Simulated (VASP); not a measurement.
**BeSe in VASP 6.6.1, single-point calculation**

INCAR

```
NSW = 0
ISIF = 2
LCHARG = .FALSE.
PREC = Accurate
ALGO = Fast
LREAL = .FALSE.
LWAVE = .FALSE.
LASPH = .TRUE.
EDIFF = 1E-7
SIGMA = 0.01
NELM = 120
IBRION = -1
METAGGA = R2SCAN
ISMEAR = 0
NBANDS = 11
ENCUT = 700
```

KPOINTS

```
KPOINTS created by Atomic Simulation Environment
0
Gamma
8 8 8
0 0 0
```

POSCAR

```
Be Se
 1.0000000000000000
    -0.0000000000000000    2.5810353740689878    2.5810353740689878
     2.5810353740689878    0.0000000000000000    2.5810353740689878
     2.5810353740689878    2.5810353740689878    0.0000000000000000
 Be  Se
   1   1
Cartesian
  0.0000000000000000  0.0000000000000000  0.0000000000000000
  1.2905176870344939  1.2905176870344939  1.2905176870344939
```

The recommended PBE PAW datasets give the neutral cell 8 valence electrons.

Command

```
mpirun -np 1 vasp_std
```

**Question.** Predict the outcome of this run.

**Answer.** It converged. Results: gap between bands v and c on the k mesh 3.12 eV; least direct gap on the k mesh 5.04 eV; pressure 0.2 GPa. Band v is the last that the valence electrons fill when counted band by band, and c is the next.

OSZICAR

```
N       E                     dE             d eps       ncg     rms          rms(c)
DAV:   1     0.157319308286E+02    0.15732E+02   -0.45163E+03   638   0.798E+02
DAV:   2    -0.200688078818E+02   -0.35801E+02   -0.34291E+02   813   0.130E+02
DAV:   3    -0.218074108421E+02   -0.17386E+01   -0.17350E+01   863   0.285E+01
DAV:   4    -0.218156022615E+02   -0.81914E-02   -0.81904E-02   773   0.218E+00
DAV:   5    -0.218156278785E+02   -0.25617E-04   -0.25617E-04   791   0.128E-01    0.373E+00
RMM:   6    -0.205230781490E+02    0.12925E+01   -0.19460E-01   638   0.328E+00    0.259E+00
RMM:   7    -0.205291053195E+02   -0.60272E-02   -0.13958E-01   656   0.275E+00    0.311E-01
RMM:   8    -0.205297430582E+02   -0.63774E-03   -0.60379E-03   769   0.826E-01    0.199E-01
RMM:   9    -0.205303606741E+02   -0.61762E-03   -0.13241E-03   755   0.409E-01    0.915E-02
RMM:  10    -0.205303460268E+02    0.14647E-04   -0.19397E-04   804   0.154E-01    0.579E-02
RMM:  11    -0.205303466631E+02   -0.63633E-06   -0.26788E-05   778   0.513E-02    0.775E-03
RMM:  12    -0.205303465489E+02    0.11416E-06   -0.28469E-06   804   0.216E-02    0.393E-03
RMM:  13    -0.205303467187E+02   -0.16972E-06   -0.61651E-07   798   0.870E-03    0.181E-03
RMM:  14    -0.205303468628E+02   -0.14413E-06   -0.16301E-07   653   0.492E-03    0.285E-04
RMM:  15    -0.205303468356E+02    0.27211E-07   -0.18953E-08   534   0.174E-03
   1 F= -.20530347E+02 E0= -.20530347E+02  d E =-.481887E-86
```

On sound settings r²SCAN gives a gap of 3.12 eV on its mesh and a pressure of 0.3 GPa for the intended cell.

Timing: the VASP run behind this (2 atoms in its input) took 59 s (wall time) on one MPI rank of Intel Xeon Platinum 8488C. The host was shared with other jobs.
